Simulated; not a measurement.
Theory: DFT PBE, scalar-relativistic, plane waves, PAW. All cells share a 420 eV cutoff and Γ-centred k meshes spaced at most about 0.3 Å⁻¹ (about 0.25 or finer for metals, 2π included). No spin polarisation.

All energies are static (0 K, no zero-point motion).

Problem. Which of these relaxed structures of BeCd4Te is the lowest in energy?
A. Space group F-43m (No. 216), cubic, a = 8.304 Å. Be has 12 Cd at 3.44 Å and 4 Te at 3.60 Å (long against the sum of covalent radii); Cd has 6 Cd at 2.92–2.95 Å, 3 Be at 3.44 Å and 3 Te at 3.44 Å; around Te lie 12 Cd at 3.44 Å and 4 Be at 3.60 Å.
B. Space group P3m1 (No. 156), trigonal, a = 3.808 Å, c = 11.634 Å. Be has 3 Te at 2.41 Å and 3 Cd at 2.86 Å; around Cd on its first site lie 3 Be at 2.86 Å and 3 Cd at 3.05 Å; around Cd on its second site lie 6 Cd at 3.02–3.05 Å; Te is surrounded by 3 Be at 2.41 Å and 6 Cd at 3.38–3.58 Å; 2 more sites not described.
C. Space group P-6m2 (No. 187), hexagonal, a = 6.082 Å, c = 4.414 Å. Be has 6 Cd at 2.77 Å, 3 Cd at 3.51 Å and 3 Te at 3.51 Å; around Cd on a site of symmetry -6m2 lie 6 Cd at 2.88 Å, 3 Te at 3.51 Å and 3 Be at 3.51 Å; around Cd on a site of symmetry mm2 lie 2 Be at 2.77 Å, 4 Cd at 2.88–2.89 Å, 2 Cd at 3.19 Å and 4 Te at 3.76 Å; Te has 3 Cd at 3.51 Å, 3 Be at 3.51 Å and 12 Cd at 3.76 Å.
D. Space group P6/mmm (No. 191), hexagonal, a = 4.768 Å, c = 7.339 Å. Be has 12 Cd at 3.14 Å and 2 Te at 3.67 Å; around Cd lie 3 Cd at 2.75 Å, 1 Cd at 3.02 Å, 3 Be at 3.14 Å and 3 Te at 3.50 Å; Te is surrounded by 12 Cd at 3.50 Å and 2 Be at 3.67 Å.

Solution. B. The next of these, C, lies 280 meV/atom higher. All come from invented guesses. The lowest form computed isn't among them: it has space group P4/nmm (No. 129), 26.5 Å³/atom and lies 71 meV/atom below the best shown. Even the lowest of the cells shown lies +0.09 eV/atom against the elements.

Spin–orbit coupling, which can matter for Te, is left out. Cells relaxed within their symmetry can be saddle points. Some candidate types were left out of the draw beforehand, so a known form may be missing.
